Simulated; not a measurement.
## YbAs: constrained-RPA interactions, PBE, without spin or U (computed with an electronic-structure code, plane waves, PAW)

```yaml
crystal:
  lattice:
    - [0.00000, 2.84900, 2.84900]
    - [2.84900, 0.00000, 2.84900]
    - [2.84900, 2.84900, 0.00000]
  atoms:
    - { symbol: Yb, position: [0.50000, 0.50000, 0.50000] }
    - { symbol: As, position: [0.00000, 0.00000, 0.00000] }
```

Launched as:

```bash
dft run input.yaml --threads 4 --pin off --max-ram 6144MiB --backend cpu --events-out ev --progress --plain --runs-dir out
```

Input file:

```yaml
crystal:
  lattice:
    - [0.0, 2.8490013943, 2.8490013943]
    - [2.8490013943, 0.0, 2.8490013943]
    - [2.8490013943, 2.8490013943, 0.0]
  atoms:
    - { symbol: Yb, position: [0.5, 0.5, 0.5] }
    - { symbol: As, position: [0.0, 0.0, 0.0] }
basis:
  ecutwfc: 420
  ecutrho_ratio: 4
kpoints:
  mp_grid: { grid: [4, 4, 4] }
hamiltonian:
  xc: pbe
scf:
  occupations: { method: gaussian, width: 0.05 }
  n_extra_bands: 19
output:
  eigenvalues: true
  crpa:
    accuracy: low
    n_empty_bands: 154
    ecut_chi: 150.0
    kmesh: [4, 4, 4]
    target_bands: [v10, v1]
    projections: [{ species: Yb, l: f }, { species: As, l: p }]
```

Output (shortened):

```
Yb: projections on atomic orbitals take those of the free atom [Kr 4d10] 4f14 5s2 5p6 5d0 6s2, of charge +0.00 (hamiltonian.pseudopotentials.projection_atoms); the dataset's partial waves leave at most 1.5e-4 of an orbital's norm unspanned inside its sphere
scf.n_extra_bands = 19 over 20 filled bands (N_el = 39.0): the run solves 39 bands
Engine: dft, aarch64-unknown-linux-gnu
Crystal: 2 atoms, lattice volume = 46.250 Å³
Basis set: ecut = 420 eV, 893 PW (Γ)
Bands: 39, of which v1, the nominal top of the filled ones, is band 20 counted from 1 (19 counted from 0)
Symmetry: 48 space group operations
Space group: Fm-3m (ITA 225), of the structure as read, at distance tolerance 3.6e-5 Å
k-points: 8 of 64
Initial wavefunctions: pseudopotential atomic-orbital guess
[…]
cRPA screening: q 64/64 (q-point 43)
SCF converged after 6 iterations
Free energy (F): -18653.406740 eV
Harris-Foulkes:  -18653.406740 eV  (|F-HF|=1.67e-8)
Internal energy: -18653.400428 eV  (E = F + TS)
E sigma→0 (E₀):  -18653.403584 eV
Entropy (-TS):   -0.006312 eV (-3.156 meV/atom)
Fermi energy:    12.471752 eV
--- cRPA (band scheme, projected local orbitals): target bands 11..20 (1-based), 10 Wannier function(s), 4×4×4 mesh, 174 bands' worth read of 179 solved, ecut_chi 150.0 eV, v(q+G=0) probe_charge, pair densities all_electron ---
  bands read: the sum over 174 bands ends inside a degenerate multiplet in 4 slots, whose members it reads at an even weight; the widest, k=2: bands 174 to 175 (counted from 1) at 1/2 each
  χ-basis size per q: N_G = 180..202
  window electrons = 19.0000, filled by tetrahedron_uncorrected; constrained ε̄⁻¹(q = 0, 0) head = 0.039533; min gauge Gram eig = 0.4744
  Kanamori averages over each shell's own Wannier functions (sites counted from 0, functions from 1):
  Each shell's averages of U are screened by what lies outside the whole window alone: parameters of one model of all the shells.
    Site 0, 4F, 7 of 7 f orbitals (Wannier functions 1, 2, 3, 4, 5, 6, 7; wannier90's mr 1, 2, 3, 4, 5, 6, 7):
      screened: U = 7.8349 eV, U' = 6.1590 eV, J = 0.7869 eV
      screened, to within: U = 1.6e-1 eV, U' = 1.6e-1 eV, J = 1.4e-2 eV
      bare: V = 35.2082 eV, V' = 33.1465 eV, J = 0.9546 eV
    Site 1, 4P, 3 of 3 p orbitals (Wannier functions 8, 9, 10; wannier90's mr 1, 2, 3):
      screened: U = 2.0164 eV, U' = 1.4631 eV, J = 0.2958 eV
      screened, to within: U = 2.1e-2 eV, U' = 2.1e-2 eV, J = 3.9e-3 eV
      bare: V = 9.0957 eV, V' = 8.1169 eV, J = 0.4852 eV
```

In short: Yb f shell on atom 1, f and p model (bands v10 to v1 left out of the screening): static Kanamori U = 7.83 eV, U′ = 6.16 eV, J = 0.79 eV, bare V = 35.2 eV.

Time: 110 s on 4 threads of Arm Neoverse N1, on a shared host, peak memory 0.82 GiB.

Caveats: coarse k-point mesh; it rests on a state without spin or U, which isn't the ground state of the open shell; projected orbitals fit the window loosely; spin–orbit coupling is left out.
